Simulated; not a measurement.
LaP: energy above given cell and pressure against volume ratio

All results are calculated. Plane-wave density functional theory, PAW datasets, Gaussian smearing 0.05 eV: equation of state, the given cell scaled in volume with shape and atoms relaxed at each volume.

The cell before it is scaled or strained (space group F-43m, No. 216):
```
cell vectors (Å)
   0.0000     3.3138     3.3138
   3.3138     0.0000     3.3138
   3.3138     3.3138     0.0000
atoms (fractions of the cell vectors)
La  0.00000  0.00000  0.00000
P   0.25000  0.25000  0.25000
```

Settings of every row: paw set soft_2; functional PBE; spin treatment none; moment partition spheres; spin axis none; wave cutoff 420 eV; k mesh 10x10x10; symmetry use detected.

Atom hubbard u: 0 on all atoms.

Limits: the cell comes from a prototype or a list of computed structures and needn't be the stable phase.

```
row  volume ratio  V (Å³/atom)  energy above given cell (meV per atom)  pressure (GPa)
  1         0.945       34.388                                   16.54           2.832
  2          0.96       34.933                                    8.38           1.969
  3          0.98       35.661                                    1.89           0.908
  4             1       36.389                                       0          -0.059
  5          1.02       37.117                                       ?               ?
  6          1.04       37.845                                    8.42          -1.741
  7          1.07       38.936                                   24.02          -2.811
  8           1.1       40.028                                   46.41          -3.739
```

Question: what energy above given cell and pressure should row 5 give?

Worked fit of energy above given cell. Take u = (V_r/V)^(2/3) − 1 with V_r = 36.389 Å³ an atom, which is twice the finite (Eulerian) strain; such expansions in the strain, on which the Birch-Murnaghan equation of state is built, carry the rest volume and the bulk modulus. The shown rows have u = 0.03843, 0.0276, 0.01356, 0, -0.02582, -0.0441, -0.06157. Least squares give energy above given cell = −0.001 − 20.64 × u + 11802.8 × u² − 1716 × u³ meV per atom; a parabola predicts inner rows, each left out in turn, worse (root mean square 0.064 against 0.014 meV per atom). The rows lie off it by 0.00, 0.00, 0.00, 0.00, -0.01, 0.01, 0.00. Its lowest point lies at u = 0.0009, or V = 36.34 Å³ an atom, and the curvature there gives the bulk modulus with shape and atoms relaxed, B = (4/9)(1 + u)² E″(u)/V = 46.3 GPa. The withheld row has u = -0.01312, so the fit gives −0.001 − 20.64 × (-0.01312) + 11802.8 × (-0.01312)² − 1716 × (-0.01312)³ = 2.31 meV per atom.

The calculation gave 2.3 meV per atom. The fit lies 0.01 meV per atom (0.022 % of the column's range) above it, one unit of the last digit.

Worked fit of pressure. Take u = (V_r/V)^(2/3) − 1 with V_r = 36.389 Å³ an atom, which is twice the finite (Eulerian) strain; such expansions in the strain, on which the Birch-Murnaghan equation of state is built, carry the rest volume and the bulk modulus. The shown rows have u = 0.03843, 0.0276, 0.01356, 0, -0.02582, -0.0441, -0.06157. Least squares give pressure = −0.0588 + 69.154 × u + 155.66 × u² + 54.3 × u³ GPa; a parabola predicts inner rows, each left out in turn, worse (root mean square 0.0021 against 0.00086 GPa). The rows lie off it by 0.000, -0.001, 0.000, 0.000, 0.001, -0.001, 0.000. The pressure vanishes at u = 0.0008, or V = 36.34 Å³ an atom, and there the bulk modulus with shape and atoms relaxed is B = −V dP/dV = (2/3)(1 + u) dP/du = 46.3 GPa. The withheld row has u = -0.01312, so the fit gives −0.0588 + 69.154 × (-0.01312) + 155.66 × (-0.01312)² + 54.3 × (-0.01312)³ = -0.939 GPa.

The calculation gave -0.94 GPa. The fit lies 0.001 GPa (0.015 % of the column's range) above it, one unit of the last digit.

Run times: 8 of the runs behind this (PBE single point; inputs of 2 atoms) needed 1.9 to 15 s of wall time each (median 2.1 s), on 2 threads of Arm Neoverse V2. Launch command: `dft run input.yaml --threads 2 --pin off --max-ram 2662MiB --backend cpu --events-out ev --progress --plain --runs-dir out`. The hosts were shared, so the times are rough. The program was a development build.
